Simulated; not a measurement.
## Energy ranking of BiTe3O structures

Method: DFT PBE, scalar-relativistic, plane waves, PAW. All cells share a 420 eV cutoff and Γ-centred k meshes spaced at most about 0.3 Å⁻¹ (about 0.25 or finer for metals, 2π included). No spin polarisation.

Formation energies are uncorrected and refer to the elements' standard structures at the same level (O₂ as a molecule).

These are static total energies at zero pressure. Larger cells and other orderings weren't all tried, so the list isn't exhaustive. For metals, differences of a few meV/atom aren't resolved. No dispersion correction is applied, so the spacing and binding between layers, chains or molecules are poorly described (P4/mmm, P4mm at 28.0 Å³/atom, P4mm at 33.2 Å³/atom), and this can change margins and order among such cells. These runs have no spin–orbit coupling, which can matter for Bi and Te. In P4/mmm, P4mm at 28.0 Å³/atom, P6/mmm, Pm-3m, P4mm at 33.2 Å³/atom an odd number of electrons in the primitive cell allows no gap without spin; a larger cell or a magnetic state could open one. The reference form of Te is held partly by dispersion forces, which this level lacks.

Invented guesses were relaxed alike, and ends that match in structure were merged. ΔE counts from the first row. Coordination counts Bi or Te atoms around O (for each partner element, those within 1.25 times its shortest distance or 1.15 times the sum of covalent radii, where it is the nearest in units of that sum or under 1.3; the shortest distance is added where it is long for a bond). The ends were matched against large subsets of the Crystallography Open Database and the Materials Project, so a missing match doesn't prove that a structure is unreported.

```csv
#,reached from,type and space group,atoms,Å³/atom,coordination,ΔE (meV/atom),gap on mesh (eV),in databases
1,random cell,P4/mmm (No. 123),5,29.1,O 4,0,0.00,no match
2,random cell,P4mm (No. 99),5,28.0,O 4,6,0.00,no match
3,random cell,P6/mmm (No. 191),5,31.6,O 2,83,0.00,no match
4,Sr3PbO type (Pm-3m),"antiperovskite, Pm-3m (No. 221)",5,24.7,O 6 from 2.5 Å,121,0.00,no match
5,LaSiPt3 type (P4mm),P4mm (No. 99),5,33.2,O 4 from 2.8 Å,214,0.00,no match
```

The lowest: Space group P4/mmm (No. 123), tetragonal, a = 3.256 Å, c = 13.725 Å. Around Bi lie 2 Te at 3.16 Å and 4 Bi at 3.26 Å; around Te on a site of symmetry 4mm lie 1 Bi at 3.16 Å, 4 Te at 3.26 Å and 1 O at 3.71 Å; Te on a site of symmetry 4/mmm has 4 O at 2.30 Å; around O lie 4 Te at 2.30 Å, 4 O at 3.26 Å and 2 Te at 3.71 Å. Its energy over the elements is 0.00 eV/atom. The formation energy is too near zero to say whether this cell lies below the elements. An observed structure of this formula, if there is one, may be missing.

```
Bi Te O
1.0
     3.25632    0.00000    0.00000
     0.00000    3.25632    0.00000
     0.00000    0.00000   13.72501
Bi Te O
1 3 1
Cartesian
  0.0000 0.0000 6.8625
  0.0000 0.0000 3.7055
  0.0000 0.0000 10.0195
  1.6282 1.6282 0.0000
  0.0000 0.0000 0.0000
```

The second: Space group P4mm (No. 99), tetragonal, a = 4.506 Å, c = 6.892 Å. Bi is surrounded by 8 Te at 3.34–3.38 Å and 4 O at 3.84 Å; Te on a site of symmetry 4mm has 1 O at 3.26 Å, 4 Bi at 3.38 Å and 1 O at 3.64 Å; Te on a site of symmetry 2mm is surrounded by 2 O at 2.28 Å, 4 Te at 3.19 Å and 2 Bi at 3.34 Å; around O lie 4 Te at 2.28 Å, 1 Te at 3.26 Å, 1 Te at 3.64 Å and 4 Bi at 3.84 Å. Counting Bi or Te atoms around O, the first and the second both have O 4. Cells relaxed within their symmetry can be saddle points. Some candidate types were left out of the draw beforehand, so a known form may be missing.
